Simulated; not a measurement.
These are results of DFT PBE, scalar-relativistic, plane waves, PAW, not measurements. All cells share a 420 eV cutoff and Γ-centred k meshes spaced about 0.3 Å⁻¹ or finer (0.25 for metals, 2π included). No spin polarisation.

These are static total energies at zero pressure.

Two forms of SiMo₅ were relaxed alike.

A.

```xyz
6
Lattice="4.4266 0.0000 0.0000 -2.2133 3.8336 0.0000 0.0000 0.0000 5.3659" Properties=species:S:1:pos:R:3 pbc="T T T"
Si    0.0000    0.0000    0.0000
Mo    2.2133    1.2779    4.4592
Mo    0.0000    2.5557    3.6031
Mo    0.0000    2.5557    0.9067
Mo    2.2133    1.2779    1.7629
Mo    0.0000    0.0000    2.6830
```

B.

```xyz
6
Lattice="1.5976 -2.2376 0.0000 1.5976 2.2376 0.0000 0.0000 0.0000 12.8752" Properties=species:S:1:pos:R:3 pbc="T T T"
Si    0.0000    0.0000    0.0000
Mo    0.0000    0.0000    8.6569
Mo    1.5976    0.0000   10.8796
Mo    1.5976    0.0000    6.4376
Mo    1.5976    0.0000    1.9956
Mo    0.0000    0.0000    4.2183
```

Task: Which arrangement of the elements on these sites is preferred, and by what margin?

Result: A is lower, by 67 meV/atom. The two share one framework of sites and differ in which element sits where. A has Si and Mo ordered on bcc sites, space group P-3m1 (No. 164), 15.2 Å³/atom and no gap on its mesh; B has Si and Mo ordered on bcc sites, space group Cmmm (No. 65), 15.3 Å³/atom and no gap. Counting Mo atoms around Si (those within 1.25 times the shortest such distance or 1.15 times the sum of covalent radii; a plus sign parts nearer from farther groups), A has Si 8+6 and B has Si 4+4. In A, Si is surrounded by 8 Mo at 2.68–2.71 Å and 6 Mo at 3.10 Å; Mo on a site of symmetry 3m is surrounded by 5 Mo at 2.67–2.70 Å, 3 Si at 2.71 Å and 6 Mo at 3.11–3.13 Å; Mo on a second site of symmetry 3m has 8 Mo at 2.67–2.72 Å, 3 Si at 3.10 Å and 3 Mo at 3.15 Å; 1 more site not described. In B, around Si lie 4 Mo at 2.56 Å, 4 Si at 2.75 Å, 4 Mo at 3.00 Å and 2 Si at 3.20 Å; Mo on a site of symmetry mm2 has 8 Mo at 2.73–2.75 Å and 6 Mo at 3.15–3.20 Å; Mo on a second site of symmetry mm2 has 2 Si at 2.56 Å, 6 Mo at 2.74–2.75 Å, 2 Si at 3.00 Å and 4 Mo at 3.15–3.20 Å; 1 more site not described. Both come from trial cells of a structure search.

Trial moments fell under 0.15 μB along the way in P-3m1 and Cmmm; another start might hold them. With atoms moved at random, A came back. B had no clear such test and can be a saddle point.

Wall-clock times, where recorded: PBE single point (2 runs, 6 atoms), 24 to 25 s each on one thread; PBE cell relaxation (2 runs, 6 atoms), 2.4 to 2.5 min each on one thread; PBE phonon run, 12 min on 3 threads. They ran on Intel Xeon at 2.7 GHz. Launch command of the longest: `dft run input.yaml --threads 3 --pin off --max-ram 7680MiB --backend cpu --events-out ev --progress --plain --runs-dir out`. The times give a sense of scale, and aren't a controlled comparison. The hosts were shared, and the program was a development build.
